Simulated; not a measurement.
Method: DFT PBE, scalar-relativistic, plane waves, PAW. Cutoff 420 eV, Γ-centred meshes of about 0.25 Å⁻¹ or finer for metals and 0.3 Å⁻¹ for insulators (2π included), Gaussian smearing. No spin polarisation.

These are static total energies at zero pressure.

Compare these two cells of HfTi₂Ge₃, each relaxed at this level.

A.

```xyz
6
Lattice="3.7389 0.0000 0.0000 0.0000 3.7389 0.0000 0.0000 0.0000 7.5310" Properties=species:S:1:pos:R:3 pbc="T T T"
Hf    1.8695    1.8695    0.0000
Ti    1.8695    0.0000    4.7925
Ti    0.0000    1.8695    2.7385
Ge    1.8695    0.0000    2.1973
Ge    0.0000    1.8695    5.3337
Ge    0.0000    0.0000    0.0000
```

B.

```xyz
12
Lattice="1.8482 -4.9083 0.0000 1.8482 4.9083 0.0000 0.0000 0.0000 11.2719" Properties=species:S:1:pos:R:3 pbc="T T T"
Hf    1.8482    3.4790    2.8180
Hf    1.8482   -3.4790    8.4540
Ti    1.8482    3.5639   10.3055
Ti    1.8482   -3.5639    0.9664
Ti    1.8482   -3.5639    4.6696
Ti    1.8482    3.5639    6.6024
Ge    1.8482   -0.9623    4.7712
Ge    1.8482    0.9623    6.5007
Ge    1.8482    0.9623   10.4072
Ge    1.8482   -0.9623    0.8648
Ge    1.8482    0.8200    2.8180
Ge    1.8482   -0.8200    8.4540
```

Question: Which would you expect to be lower, and how large is the difference?

Answer: B is lower, by 79 meV/atom. A has space group P-4m2 (No. 115), 17.5 Å³/atom and no gap on its mesh; B has space group Cmcm (No. 63), 17.0 Å³/atom and no gap. Counting Ge atoms around Hf and Ti (those within 1.25 times the shortest such distance or 1.15 times the sum of covalent radii; a plus sign parts nearer from farther groups), A has Hf 4+4, Ti 5 and B has Hf 7, Ti 5+2. B holds Ge–Ge chains (shortest 2.59 Å); in A the shortest Ge–Ge distance is 2.88 Å, near bonding range too. In A, Hf is surrounded by 4 Ge at 2.64 Å, 4 Ge at 2.88 Å and 4 Ti at 3.32 Å; Ti has 5 Ge at 2.60–2.70 Å, 2 Ge at 3.32 Å and 2 Hf at 3.32 Å; Ge on a site of symmetry 2mm is surrounded by 5 Ti at 2.60–2.70 Å, 2 Ge at 2.88 Å and 2 Hf at 2.88 Å; 1 more site not described. In B, Hf is surrounded by 5 Ge at 2.66–2.73 Å, 2 Ge at 2.91 Å and 6 Ti at 3.33–3.38 Å; Ti has 5 Ge at 2.60–2.67 Å, 2 Ge at 2.96 Å, 3 Ti at 3.31–3.48 Å and 3 Hf at 3.33–3.38 Å; Ge on a site of symmetry m has 2 Ge at 2.59–2.64 Å, 3 Ti at 2.60–2.63 Å, 2 Hf at 2.73 Å and 2 Ti at 2.96 Å; 1 more site not described. Both come from trial cells of a structure search.

These runs have no spin–orbit coupling, which can matter for Hf. Trial moments fell under 0.15 μB along the way in P-4m2 and Cmcm; another start might hold them. Cells relaxed within their symmetry can be saddle points.

Wall-clock times with 6 to 12 atoms in the input, where recorded: PBE single point (2 runs), 35 s to 2 min each; PBE cell relaxation (2 runs), 2.6 to 6.6 min each. They ran on one thread of Intel Xeon Platinum 8375C (Ice Lake). Launch command: `dft run input.yaml --threads 1 --pin off --max-ram 2560MiB --backend cpu --events-out ev --progress --plain --runs-dir out`. Each time covers all that its run computed. The hosts were shared with other jobs. The program was a development build.
